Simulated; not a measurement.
## Structure relaxation of Ca3Br

Method: DFT PBE, scalar-relativistic, plane waves, PAW. Cutoff 420 eV, Γ-centred k mesh, Gaussian smearing, no spin polarisation in the final step.

Ca3Br was placed on the anti-AlF3 structure type (R-3c, No. 167), with Br in place of Al, Ca in place of F, at a guessed volume.

```
CELL_PARAMETERS angstrom
3.49979 2.02060 5.88974
-3.49979 2.02060 5.88974
0.00000 -4.04121 5.88974
ATOMIC_POSITIONS crystal
Ca 0.17750 0.32250 0.75000
Ca 0.75000 0.17750 0.32250
Ca 0.32250 0.75000 0.17750
Ca 0.82250 0.67750 0.25000
Ca 0.25000 0.82250 0.67750
Ca 0.67750 0.25000 0.82250
Br 0.50000 0.50000 0.50000
Br 0.00000 0.00000 0.00000
```

Cell and atoms relax at zero pressure; the relaxation can't lower the symmetry of the start. After a coarse first stage the cell is made exact in the group found at 0.06 Å.

The zero of energy is the elements' standard structures at the same level; no fitted shifts are applied.

**Question.** What does it relax into?

**Answer.** It keeps R-3c (No. 167), but not the shape of the type it started on. Conventional cell: a = 7.322 Å, c = 19.862 Å. Around Ca lie 2 Br at 3.03 Å; Br is coordinated by 6 Ca at 3.03 Å.

```cif
data_structure
_symmetry_space_group_name_H-M 'R-3c:H'
_symmetry_Int_Tables_number 167
_cell_length_a 7.3224
_cell_length_b 7.3224
_cell_length_c 19.8624
_cell_angle_alpha 90.000
_cell_angle_beta 90.000
_cell_angle_gamma 120.000
_cell_volume 922.30
loop_
_atom_site_label
_atom_site_type_symbol
_atom_site_symmetry_multiplicity
_atom_site_Wyckoff_symbol
_atom_site_fract_x
_atom_site_fract_y
_atom_site_fract_z
_atom_site_occupancy
Ca1 Ca 18 e 0.30938 0.00000 0.25000 1
Br1 Br 6 b 0.66667 0.33333 0.33333 1
```

**Question.** What are its volume, energy, density and gap?

**Answer.** The volume per atom is 38.43 Å³ and the density is 2.16 g/cm³. The energy over the elements is -0.54 eV/atom and the gap on the 6×6×6 mesh is 0 eV (a metal).

The final run used a 6×6×6 mesh on its 8-atom cell and 0.10 eV smearing. For metals, differences of a few meV/atom aren't resolved. Symmetry constrained the relaxation, so the result can be a saddle point.

Cost: 3 runs of about 1.4 core-minutes in all, on Intel Xeon 6975P-C (Granite Rapids) (shared hosts).